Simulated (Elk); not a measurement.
**A metal with nuclear charge 44.78 (Ru–Rh)**

Fractional nuclear charges stand for the mean of neighbouring elements (the virtual-crystal approximation); no such atom exists.

Elk 11.2.3 (with local patches), all-electron APW+lo, PBEsol, scalar-relativistic bands, R·Kmax = 7.5, lmax = 8, energies extrapolated to zero smearing, Fermi–Dirac smearing of 0.082 eV, spheres of 2.36 bohr, meshes bcc 18×18×18, fcc 17×17×17, hcp 16×16×9; all structures at 13.99 Å³/atom, hcp at c/a = 1.62. For eight real non-magnetic metals such differences agreed with a second LAPW code within 2 meV/atom on the same meshes, but the meshes themselves leave up to 10 meV/atom. N(EF) comes from the interpolated density of states. The volume was set, not relaxed.

Q: Which structure is lowest at this volume?

A: fcc, 16 meV/atom below hcp:

| structure | E − E(bcc, no spin) (meV/atom) | N(EF), interpolated DOS (states/eV/atom) |
| --- | --- | --- |
| bcc | 0.0 | 2.22 |
| fcc | -450.7 | 1.22 |
| hcp | -434.5 | 1.46 |

Timing: 3 timed runs behind this needed 26 to 66 s of wall time each, on one thread of Arm Neoverse N1. Launch command: `OMP_NUM_THREADS=1 elk`. The hosts were shared with other jobs, which can slow a run.
